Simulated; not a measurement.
Crystal: TlS.

```xyz
2
Lattice="0.0000 2.9287 2.9287 2.9287 0.0000 2.9287 2.9287 2.9287 0.0000" Properties=species:S:1:pos:R:3 pbc="T T T"
Tl    0.0000    0.0000    0.0000
S     2.9287    2.9287    2.9287
```

The cell was built by a generator and needn't be a form met in nature.

```yaml
Program: an electronic-structure code
Task: relaxation of cell and atoms
Functional: PBEsol
Dispersion: D4
Potentials_or_basis: built-in PAW
Cutoff: "420 eV (not typed: the program's choice for these potentials)"
k_mesh: 8 × 8 × 8
Occupations: fermi-dirac, width 0.05 eV
Spin: no spin polarisation
```

At the start: volume 25.12 Å³/atom.

Q: How do energy, volume and symmetry change on relaxing?

A: It ends after 5 steps and the volume is 22.92 Å³/atom (-8.7 %); space group Fm-3m (No. 225, to 0.05 Å).

Step by step:
| step | energy change (eV) | largest force (eV/Å) | volume (Å³) |
| --- | --- | --- | --- |
| 1 | 0.0000 | 0.0000 | 50.24 |
| 2 | -0.0593 | 0.0000 | 44.31 |
| 3 | -0.0691 | 0.0000 | 46.14 |
| 4 | -0.0695 | 0.0000 | 45.85 |
| 5 | -0.0688 | 0.0000 | 45.85 |

Final structure:
```yaml
crystal:
  lattice:
    - [0.00000, 2.84073, 2.84073]
    - [2.84073, 0.00000, 2.84073]
    - [2.84073, 2.84073, 0.00000]
  atoms:
    - { symbol: Tl, position: [0.00000, 0.00000, 0.00000] }
    - { symbol: S, position: [0.50000, 0.50000, 0.50000] }
```

Caveat: the plane-wave basis is chosen anew once the cell has moved, so the energies of steps on either side of that aren't comparable; pairwise dispersion overbinds metals, which lowers pressure and volume; the PAW data sets come from PBE, with cores solved anew for the run's functional, which leaves a small shift of forces and pressure.

Time and hardware: the PBEsol+D4 cell relaxation behind this (2 atoms in its input) took 4.2 s of wall time on 2 threads of Arm Neoverse V1, with a peak memory of 0.32 GiB. The command was `dft run input.yaml --threads 2 --pin off --max-ram 5632MiB --backend cpu --events-out ev --progress --plain --runs-dir out`. The host was shared, so the time is rough. The program was a development build.
